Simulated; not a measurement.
## Cr-53 NMR of the central transition in Tl2CrO4

Cell: a COD entry whose atoms were relaxed with PBE, the cell held.

Space group Pnma (No. 62); a = 7.9080, b = 5.9130, c = 10.7300 Å.

| site | Wyckoff | site symmetry | x | y | z |
| --- | --- | --- | --- | --- | --- |
| Cr | 4c | .m. | 0.2245 | 0.2500 | 0.4240 |
| Tl5 | 4c | .m. | 0.6764 | 0.2500 | 0.4195 |
| Tl9 | 4c | .m. | 0.9882 | 0.2500 | 0.7063 |
| O13 | 4c | .m. | 0.0163 | 0.2500 | 0.4115 |
| O17 | 4c | .m. | 0.2780 | 0.2500 | 0.5742 |
| O21 | 8d | 1 | 0.3025 | 0.0185 | 0.3584 |

One atom of each set is listed.

Method: Kohn–Sham DFT, r2SCAN, plane waves and PAW, scalar-relativistic, 500 eV cutoff, Γ-centred 3×4×2 k-points, Fermi–Dirac smearing 0.02 eV.

Cr-53 has I = 3/2 and Q = -150.0 mb (Pyykkö 2018); at 14.1 T its Larmor frequency is ν₀ = 34.0 MHz. Only the quadrupole interaction is simulated: positions count from each site's isotropic chemical shift, and shift anisotropy, dipolar and J coupling are left out.

(1) Simulate the second-order pattern (static powder, Gaussian broadening 1 kHz) of site Cr (4 O at 1.65–1.67 Å).

## Answers

(1) The calculation gives C_Q = -3.57 MHz and η = 0.20, so ν_Q = 1.79 MHz and the centre of gravity lies at -280 ppm (-9.51 kHz).

```
offset (kHz)  height
      -40.96       0
      -38.88       1
      -36.80      38
      -34.72      52
      -32.64      56
      -30.56      61
      -28.48      69
      -26.40      88
      -24.32      94
      -22.24      70
      -20.16      61
      -18.08      56
      -16.00      53
      -13.92      50
      -11.84      49
       -9.76      47
       -7.68      47
       -5.60      46
       -3.52      46
       -1.44      46
        0.64      39
        2.72      37
        4.80      39
        6.88      42
        8.96      46
       11.04      53
       13.12      66
       15.20     100
       17.28      65
       19.36      40
       21.44       1
       23.52       0
```

The largest force is 0.5 eV/Å, so the atoms aren't at the calculated equilibrium and relaxing them would move these values. The database positions were far from equilibrium, so the relaxed structure may not be the compound's real one.

The run behind this (28 atoms in its input) took 3 min (wall time) on one thread of Arm Neoverse V2. Command: `dft run input.yaml --threads 1 --pin off --max-ram 3072MiB --backend cpu --events-out ev --progress --plain --runs-dir out`. The host was shared, and the program was a development build.
